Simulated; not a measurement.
# RaCl2 (CdI2 type): how the settings move a single-point run

Question: which choices in the input matter for RaCl2 (CdI2 type)?

Computed with an electronic-structure code (reference: DFT PBE, scalar-relativistic, plane waves, PAW, unless a step's input says otherwise).

8 further runs of the same task are left out: 1 that didn't finish, 7 set aside as unsound or not needed.

## 1. Starting point

It takes space group P-3m1 (No. 164, trigonal). Conventional cell: a = 4.968 Å, b = 4.968 Å, c = 8.084 Å, α = 90.00°, β = 90.00°, γ = 120.00°. Ra (site symmetry -3m) has 6 Cl at 3.18 Å as nearest neighbours. Cl (site symmetry 3m) is surrounded by 3 Ra at 3.18 Å.

Coordinates:

```xyz
3
Lattice="4.9677 0.0000 0.0000 -2.4838 4.3021 0.0000 0.0000 0.0000 8.0835" Properties=species:S:1:pos:R:3 pbc="T T T"
Ra    0.0000    0.0000    0.0000
Cl    0.0000    2.8681    1.3759
Cl    2.4838    1.4340    6.7076
```

## 2. The reference run

The input, input.yaml:

```yaml
crystal:
  lattice:
    - [4.9676886488, -1.0e-10, 0.0]
    - [-2.4838443243, 4.302144568, 0.0]
    - [0.0, 0.0, 8.0835067348]
  atoms:
    - { symbol: Ra, position: [0.0, 0.0, 0.0] }
    - { symbol: Cl, position: [0.3333333333, 0.6666666667, 0.170207368] }
    - { symbol: Cl, position: [0.6666666667, 0.3333333333, 0.829792632] }
basis:
  ecutwfc: 600
  ecutrho_ratio: 5
kpoints:
  mp_grid: { grid: [6, 6, 4] }
  band_path:
    path:
      - [[0.0, 0.0, 0.0], [0.5, 0.0, 0.0], [0.33333333, 0.33333333, 0.0], [0.0, 0.0, 0.0], [0.0, 0.0, 0.5], [0.5, 0.0, 0.5], [0.33333333, 0.33333333, 0.5], [0.0, 0.0, 0.5]]
      - [[0.5, 0.0, 0.5], [0.5, 0.0, 0.0]]
      - [[0.33333333, 0.33333333, 0.5], [0.33333333, 0.33333333, 0.0]]
    npoints: 14
hamiltonian:
  xc: pbe
scf:
  occupations: { method: gaussian, width: 0.05 }
  n_extra_bands: 12
output:
  forces: true
  stress: true
  eigenvalues: true
  populations: true
  dos: { projected: true, de: 0.02, nscf_kmesh: { grid: [9, 9, 6] } }
  bader: true
  write_density: true
  write_potential: true
  elf: true
  volumetric_format: npy
```

Launch:

```console
> dft run input.yaml --threads 2 --pin off --max-ram 3072MiB --backend cpu --events-out ev --progress --plain --runs-dir out
```

The main lines of its log:

```text
[...]
Basis set: ecut = 600 eV, 5721 PW (Γ), exchange–correlation on 90×90×150 points (8 copies of the dense FFT grid, shifted against one another)
[...]
k-points: 24 of 144
[...]
SCF iter   1: F=—  HF=-17525.039117 eV  |F-HF|=—  |Δ(HF+E_count)|=         —  Δρ=2.29e-2  dr2=2.20e0  ethr=3.10e-3  ⟨swp⟩=8.3  Hψ=4282  notcnv=0  defer=15
preconditioner: auto → Resta (q_TF=auto, 2.081 Å⁻¹)  ε∞=1.9  [insulator: Δε(μ)=6.064 eV  Ē_g=14.180 eV  σ=0.050 eV  W_gap=1.00  n_scr=22 (ndim 8)  ℏωp=13.3 eV  f_vac=0.331  D(μ)=0.00/eV (n_scr^D=0)  ε∞_Penn≈1.9]
SCF iter   2: F=—  HF=-17524.395789 eV  |F-HF|=—  |Δ(HF+E_count)|=   6.43e-1  Δρ=8.66e-3  dr2=2.25e-1  ethr=3.10e-3  ⟨swp⟩=3.0  Hψ=1368  notcnv=0  defer=147
[...]
SCF iter   6: F=—  HF=-17524.422481 eV  |F-HF|=—  |Δ(HF+E_count)|=   1.45e-4  Δρ=3.01e-5  dr2=1.99e-6  ethr=2.61e-7  ⟨swp⟩=2.0  Hψ=950  notcnv=0  defer=148
SCF iter   7: F=-17524.422483 eV  HF=-17524.422483 eV  |F-HF|=1.04e-8  |Δ(HF+E_count)|=   1.68e-6  Δρ=4.24e-6  dr2=4.16e-8  ethr=2.94e-10  ⟨swp⟩=19.1  Hψ=7144  notcnv=0
[...]
SCF converged after 7 iterations
Free energy (F): -17524.422483 eV
[...]
E sigma→0 (E₀):  -17524.422483 eV
Fermi energy:    1.709247 eV
[...]
  P = ⅓ Tr σ = -0.0138 GPa (-0.138 kbar)
[...]
```

It took 64 s on 2 threads of Arm Neoverse N1, shared host; peak memory 1.1 GiB.

## 3. Changed: xc pbesol, chi_scale 0.0

The input, input.yaml:

```yaml
crystal:
  lattice:
    - [4.967688648799, -1.077350680167e-10, 0.0]
    - [-2.483844324306, 4.302144568005, 0.0]
    - [0.0, 0.0, 8.0835067348]
  atoms:
    - { symbol: Ra, position: [0.0, 0.0, 0.0] }
    - { symbol: Cl, position: [0.3333333333333, 0.6666666666667, 0.170207368] }
    - { symbol: Cl, position: [0.6666666666667, 0.3333333333333, 0.829792632] }
basis:
  ecutwfc: 600
  ecutrho_ratio: 5
kpoints:
  mp_grid: { grid: [6, 6, 4] }
hamiltonian:
  xc: pbesol
scf:
  occupations: { method: gaussian, width: 0.05 }
  initial_density: { chi_scale: 0.0 }
output:
  forces: true
  stress: true
```

Launch:

```console
> dft run input.yaml --threads 2 --pin off --max-ram 3072MiB --backend cpu --events-out ev --progress --plain --runs-dir out
```

Log, shortened:

```text
Warning: RAYON_NUM_THREADS=2 ignored (pool sized by the plan → 2); use --threads N
[...]
Pseudopotentials: kind: paw
Pseudopotential: Ra, paw, valence charge 20, recommended cutoff 540 eV (normal), Ra.paw
Pseudopotential: Cl, paw, valence charge 7, recommended cutoff 420 eV (normal), Cl.paw
Functional definition: PBEsol
[...]
Crystal: 3 atoms, lattice volume = 172.758 Å³
Basis set: ecut = 600 eV, 5721 PW (Γ), exchange–correlation on 90×90×150 points (8 copies of the dense FFT grid, shifted against one another)
Bands: 21, of which v1, the nominal top of the filled ones, is band 17 counted from 1 (16 counted from 0)
Symmetry: 12 space group operations
Space group: P-3m1 (ITA 164), of the structure as read, at distance tolerance 5.6e-5 Å
k-points: 24 of 144
[...]
SCF iter   1: F=—  HF=-17314.593806 eV  |F-HF|=—  |Δ(HF+E_count)|=         —  Δρ=2.07e-2  dr2=1.86e0  ethr=3.10e-3  ⟨swp⟩=9.3  Hψ=3185  notcnv=0
[...]
SCF iter   8: F=-17314.088480 eV  HF=-17314.088480 eV  |F-HF|=2.07e-9  |Δ(HF+E_count)|=   1.08e-7  Δρ=1.04e-6  dr2=1.46e-9  ethr=1.78e-10  ⟨swp⟩=3.0  Hψ=2002  notcnv=0
[...]
SCF converged after 8 iterations
Free energy (F): -17314.088480 eV
[...]
E sigma→0 (E₀):  -17314.088480 eV
Fermi energy:    1.675066 eV
[...]
--- Forces (eV/Å), atoms counted from 1 ---
  atom   1  Ra     0.00000000     0.00000000     0.00000000
  atom   2  Cl    -0.00000000     0.00000000    -0.17450457
  atom   3  Cl     0.00000000    -0.00000000     0.17450457
[...]
--- Stress (GPa, compression-positive) ---
       -0.980240      -0.000000      -0.000000
       -0.000000      -0.980240       0.000000
       -0.000000       0.000000      -0.456828
  P = ⅓ Tr σ = -0.8058 GPa (-8.058 kbar)
```

It took 11 s on 2 threads of Arm Neoverse N1, shared host; peak memory 0.76 GiB.

Total energies don't compare across a change of functional; the pressure goes from 0.0 to -0.8 GPa and the largest force goes from 0.01 to 0.17 eV/Å. At this fixed cell a lower pressure means that this functional prefers a smaller volume than the reference.

## 4. Changed: ecutwfc 500 eV, mp_grid.grid [2, 2, 1], xc lda

The input, input.yaml:

```yaml
crystal:
  lattice:
    - [4.967688648799, -1.077350680167e-10, 0.0]
    - [-2.483844324306, 4.302144568005, 0.0]
    - [0.0, 0.0, 8.0835067348]
  atoms:
    - { symbol: Ra, position: [0.0, 0.0, 0.0] }
    - { symbol: Cl, position: [0.3333333333333, 0.6666666666667, 0.170207368] }
    - { symbol: Cl, position: [0.6666666666667, 0.3333333333333, 0.829792632] }
basis:
  ecutwfc: "500 eV"
  ecutrho_ratio: 5
kpoints:
  mp_grid: { grid: [2, 2, 1] }
hamiltonian:
  xc: lda
scf:
  occupations: { method: gaussian, width: 0.05 }
output:
  forces: true
  stress: true
```

Launch:

```console
> dft run input.yaml --threads 2 --pin off --max-ram 3072MiB --backend cpu --events-out ev --progress --plain --runs-dir out
```

Log, shortened:

```text
Warning: basis.ecutwfc = 500 eV is below the records' recommended 540 eV, and the density's cutoff is lower with it unless basis.ecutrho_ratio is high enough to keep the records' density cutoff: compare with a run at a higher cutoff
Warning: basis.ecutrho_ratio = 5 (ecutrho = 2500 eV) is below the records' recommended 2700 eV
Warning: RAYON_NUM_THREADS=2 ignored (pool sized by the plan → 2); use --threads N
[...]
[... 3 set-up lines as earlier in the session ...]
Functional definition: SPW92
[...]
Crystal: 3 atoms, lattice volume = 172.758 Å³
Basis set: ecut = 500 eV, 4343 PW (Γ)
Bands: 21, of which v1, the nominal top of the filled ones, is band 17 counted from 1 (16 counted from 0)
[... 2 set-up lines as earlier in the session ...]
k-points: 2 of 4
[...]
SCF iter   1: F=—  HF=-17103.144814 eV  |F-HF|=—  |Δ(HF+E_count)|=         —  Δρ=2.12e-2  dr2=1.94e0  ethr=3.10e-3  ⟨swp⟩=8.0  Hψ=238  notcnv=0
[...]
SCF iter   8: F=-17102.503233 eV  HF=-17102.503233 eV  |F-HF|=2.28e-8  |Δ(HF+E_count)|=   6.02e-7  Δρ=1.66e-6  dr2=6.96e-9  ethr=2.94e-10  ⟨swp⟩=5.0  Hψ=158  notcnv=0
[...]
SCF converged after 8 iterations
Free energy (F): -17102.503233 eV
[...]
E sigma→0 (E₀):  -17102.503233 eV
Fermi energy:    1.356778 eV
[...]
--- Forces (eV/Å), atoms counted from 1 ---
  atom   1  Ra     0.00000000     0.00000000    -0.00000000
  atom   2  Cl    -0.00000000     0.00000000    -0.26512452
  atom   3  Cl     0.00000000    -0.00000000     0.26512452
[...]
--- Stress (GPa, compression-positive) ---
       -1.637226       0.000000      -0.000000
        0.000000      -1.637226       0.000000
       -0.000000       0.000000      -0.708267
  P = ⅓ Tr σ = -1.3276 GPa (-13.276 kbar)
```

It took 2 s on 2 threads of Arm Neoverse N1, shared host; peak memory 0.51 GiB.

A change of functional puts the total energy on another scale; the pressure goes from 0.0 to -1.3 GPa, the gap on the mesh goes from 5.05 to 4.89 eV and the largest force goes from 0.01 to 0.27 eV/Å. The cutoff and k-point mesh changed too. The cutoff is under what these potentials recommend, as the log warns, so basis error is mixed in.

## 5. Changed: ecutwfc 14.7 Ry

The input, input.yaml:

```yaml
crystal:
  lattice:
    - [4.967688648799, -1.077350680167e-10, 0.0]
    - [-2.483844324306, 4.302144568005, 0.0]
    - [0.0, 0.0, 8.0835067348]
  atoms:
    - { symbol: Ra, position: [0.0, 0.0, 0.0] }
    - { symbol: Cl, position: [0.3333333333333, 0.6666666666667, 0.170207368] }
    - { symbol: Cl, position: [0.6666666666667, 0.3333333333333, 0.829792632] }
basis:
  ecutwfc: "14.7 Ry"
  ecutrho_ratio: 5
kpoints:
  mp_grid: { grid: [6, 6, 4] }
hamiltonian:
  xc: pbe
scf:
  occupations: { method: gaussian, width: 0.05 }
output:
  forces: true
  stress: true
```

Launch:

```console
> dft run input.yaml --threads 2 --pin off --max-ram 3072MiB --backend cpu --events-out ev --progress --plain --runs-dir out
```

Log, shortened:

```text
Warning: basis.ecutwfc = 200.00368890801178 eV is below the records' recommended 540 eV, and the density's cutoff is lower with it unless basis.ecutrho_ratio is high enough to keep the records' density cutoff: compare with a run at a higher cutoff
Warning: basis.ecutrho_ratio = 5 (ecutrho = 1000.0184445400589 eV) is below the records' recommended 2700 eV
Warning: RAYON_NUM_THREADS=2 ignored (pool sized by the plan → 2); use --threads N
[...]
[... 3 set-up lines as earlier in the session ...]
Functional definition: PBE
[...]
Crystal: 3 atoms, lattice volume = 172.758 Å³
Basis set: ecut = 200.00368890801178 eV, 1099 PW (Γ), exchange–correlation on 54×54×90 points (8 copies of the dense FFT grid, shifted against one another)
Bands: 21, of which v1, the nominal top of the filled ones, is band 17 counted from 1 (16 counted from 0)
[... 2 set-up lines as earlier in the session ...]
k-points: 24 of 144
[...]
SCF iter   1: F=—  HF=-17494.617873 eV  |F-HF|=—  |Δ(HF+E_count)|=         —  Δρ=8.58e-2  dr2=6.85e0  ethr=3.10e-3  ⟨swp⟩=7.6  Hψ=2626  notcnv=0
[...]
SCF iter   8: F=-17491.151180 eV  HF=-17491.151177 eV  |F-HF|=3.35e-6  |Δ(HF+E_count)|=   7.01e-5  Δρ=2.50e-6  dr2=4.78e-9  ethr=2.94e-10  ⟨swp⟩=5.0  Hψ=1896  notcnv=0
[...]
SCF converged after 8 iterations
Free energy (F): -17491.151180 eV
[...]
E sigma→0 (E₀):  -17491.151180 eV
Fermi energy:    1.699856 eV
[...]
--- Forces (eV/Å), atoms counted from 1 ---
  atom   1  Ra     0.00000000     0.00000000     0.00000000
  atom   2  Cl     0.00000000     0.00000000    -0.00729437
  atom   3  Cl    -0.00000000    -0.00000000     0.00729437
[...]
--- Stress (GPa, compression-positive) ---
       -0.218814       0.000000      -0.000000
        0.000000      -0.218814       0.000000
       -0.000000       0.000000      -0.203470
  P = ⅓ Tr σ = -0.2137 GPa (-2.137 kbar)
```

It took 2.2 s on 2 threads of Arm Neoverse N1, shared host; peak memory 0.36 GiB.

Changing the cutoff moves the energy by +11.09 eV/atom, and the gap on the mesh goes from 5.05 to 4.99 eV. The lower cutoff gives the higher energy: the smaller basis describes the state less well. The log warns that the cutoff is under what these potentials recommend, so the shift is basis error. These settings are too coarse to quote as the system's properties.

## 6. Variant: ecutrho_ratio 9

The input, input.yaml:

```yaml
crystal:
  lattice:
    - [4.967688648799, -1.077350680167e-10, 0.0]
    - [-2.483844324306, 4.302144568005, 0.0]
    - [0.0, 0.0, 8.0835067348]
  atoms:
    - { symbol: Ra, position: [0.0, 0.0, 0.0] }
    - { symbol: Cl, position: [0.3333333333333, 0.6666666666667, 0.170207368] }
    - { symbol: Cl, position: [0.6666666666667, 0.3333333333333, 0.829792632] }
basis:
  ecutwfc: 600
  ecutrho_ratio: 9
kpoints:
  mp_grid: { grid: [6, 6, 4] }
hamiltonian:
  xc: pbe
scf:
  occupations: { method: gaussian, width: 0.05 }
output:
  forces: true
  stress: true
```

Launch:

```console
> dft run input.yaml --threads 2 --pin off --max-ram 3072MiB --backend cpu --events-out ev --progress --plain --runs-dir out
```

Log, shortened:

```text
Warning: RAYON_NUM_THREADS=2 ignored (pool sized by the plan → 2); use --threads N
[...]
[... 4 set-up lines as earlier in the session ...]
[...]
Crystal: 3 atoms, lattice volume = 172.758 Å³
Basis set: ecut = 600 eV, 5721 PW (Γ), exchange–correlation on 120×120×200 points (8 copies of the dense FFT grid, shifted against one another)
Bands: 21, of which v1, the nominal top of the filled ones, is band 17 counted from 1 (16 counted from 0)
[... 2 set-up lines as earlier in the session ...]
k-points: 24 of 144
[...]
SCF iter   1: F=—  HF=-17525.038958 eV  |F-HF|=—  |Δ(HF+E_count)|=         —  Δρ=2.28e-2  dr2=2.17e0  ethr=3.10e-3  ⟨swp⟩=9.0  Hψ=3146  notcnv=0
[...]
SCF iter   8: F=-17524.422484 eV  HF=-17524.422484 eV  |F-HF|=6.33e-10  |Δ(HF+E_count)|=   5.17e-8  Δρ=7.73e-7  dr2=8.09e-10  ethr=1.43e-10  ⟨swp⟩=3.0  Hψ=1915  notcnv=0
[...]
SCF converged after 8 iterations
Free energy (F): -17524.422484 eV
[...]
E sigma→0 (E₀):  -17524.422484 eV
Fermi energy:    1.709249 eV
[...]
--- Forces (eV/Å), atoms counted from 1 ---
  atom   1  Ra     0.00000000     0.00000000     0.00000000
  atom   2  Cl     0.00000000     0.00000000     0.00542587
  atom   3  Cl    -0.00000000    -0.00000000    -0.00542587
[...]
--- Stress (GPa, compression-positive) ---
       -0.018419      -0.000000      -0.000000
        0.000000      -0.018419       0.000000
       -0.000000       0.000000      -0.005100
  P = ⅓ Tr σ = -0.0140 GPa (-0.140 kbar)
```

Run time: 14 s. Hardware: 2 threads of Arm Neoverse N1, shared host; peak memory 1.3 GiB.

Changing the numerical grids leaves the energy as it was (0.0 meV/atom).

## 7. The same system, input altered

The input, input.yaml:

```yaml
crystal:
  lattice:
    - [4.967688648799, -1.077350680167e-10, 0.0]
    - [-2.483844324306, 4.302144568005, 0.0]
    - [0.0, 0.0, 8.0835067348]
  atoms:
    - { symbol: Ra, position: [0.0, 0.0, 0.0] }
    - { symbol: Cl, position: [0.3333333333333, 0.6666666666667, 0.170207368] }
    - { symbol: Cl, position: [0.6666666666667, 0.3333333333333, 0.829792632] }
basis:
  ecutwfc: 600
  ecutrho_ratio: 5
kpoints:
  mp_grid: { grid: [6, 6, 4] }
hamiltonian:
  xc: pbe
  pseudopotentials: { kind: paw, source: jth }
scf:
  occupations: { method: gaussian, width: 0.05 }
  eigensolver: { kind: davidson }
output:
  forces: true
  stress: true
```

Launch:

```console
> dft run input.yaml --threads 2 --pin off --max-ram 3072MiB --backend cpu --events-out ev --progress --plain --runs-dir out
```

Log:

```text
Error: no pseudopotential record for Ra at <dir> Nothing was run.
  By this build's list the table `kind: paw`, `source: jth` of `hamiltonian.pseudopotentials` has no Ra in this build's library.
Fix: take Ra from another table that serves this run, or name a record of your own for Ra alone.
  `kind`, and `accuracy` or `source` (`level` with this project's own files alone, `core` of norm-conserving files with no table named), under `hamiltonian.pseudopotentials` apply to every element of the deck. For PBE this build's library has files of Ra, which may not all serve this run, under
    kind: paw      source: dft, or accuracy: standard or stringent (the limits of `source: dft`: that key's Limitations)
    kind: nc       accuracy: standard
  To change Ra alone, name a record of the deck's `kind` under `hamiltonian.pseudopotentials.paw`, as `Ra: <path>` (`python -m dft.pseudopotential add <file.upf> <file.paw>` makes one from a UPF file).
  `python` is the interpreter of the environment that holds the engine's wheel, or a checkout's `.venv/bin/python`.
```

Wall time 0.05 s (2 threads of Arm Neoverse N1, shared host); peak memory 0.067 GiB.

## 8. Reading the log

Nothing was computed: the input was turned down at the start. It says: «no pseudopotential record for Ra at <dir> Nothing was run.»

## 9. Comparison

```csv
run,ending,energy change,pressure (GPa),gap (eV),force (eV/Å),cycles,time
reference,converged,0,0.0,5.05,0.01,7,64 s
"1: xc pbesol, chi_scale 0.0",converged,not comparable,-0.8,5.06,0.17,8,11 s
"2: ecutwfc 500 eV, mp_grid.grid [2, 2, 1], xc lda",converged,not comparable,-1.3,4.89,0.27,8,2 s
3: ecutwfc 14.7 Ry,converged,+11.09 eV/atom,-0.2,4.99,0.01,8,2.2 s
4: ecutrho_ratio 9,converged,0.0 meV/atom,0.0,5.05,0.01,8,14 s
"5: pseudopotentials.kind paw, pseudopotentials.source jth, eigensolver.kind davidson",refused,-,-,-,-,-,0.05 s
```

Times don't compare one to one where runs were asked for different outputs or read a saved state (see the inputs); cycles may leave out searches for a lower state.

Residual by cycle in the longest SCF loop of each run; runs are numbered as in the table. The quantity is the density residual dr2, in eV.

```csv
cycle,reference,run 1,run 2,run 3,run 4
1,2.2,1.86,1.94,6.85,2.17
2,0.225,0.253,0.232,0.914,0.269
3,0.0406,0.0395,0.0389,0.031,0.0419
4,8.4e-4,0.00109,6.8e-4,0.00165,8.6e-4
5,8.9e-5,1.3e-4,6.2e-5,8.6e-5,1.0e-4
6,2.0e-6,2.5e-6,3.2e-6,9.3e-6,1.7e-6
7,4.2e-8,6.1e-8,1.9e-7,2.2e-7,4.9e-8
8,-,1.5e-9,7.0e-9,4.8e-9,8.1e-10
```

What this shows: Of the converged runs whose energies compare with the reference's, «ecutwfc 14.7 Ry» moves the energy most (+11.09 eV/atom) and «ecutrho_ratio 9» least (0.0 meV/atom). Runs 2 and 3 ran under the cutoff that the potentials recommend, as the log warns, so basis error is mixed into their values. Of the variants the dearest is «ecutrho_ratio 9» (14 s), the cheapest «ecutwfc 500 eV, mp_grid.grid [2, 2, 1], xc lda» (2 s), on a shared host. The gap of the reference lacks spin-orbit coupling, though the cell holds Ra. 1 of the 5 altered inputs did not end normally.

The gaps are Kohn-Sham values of a semilocal functional, not quasiparticle or optical gaps. Such gaps usually fall short of the measured ones.
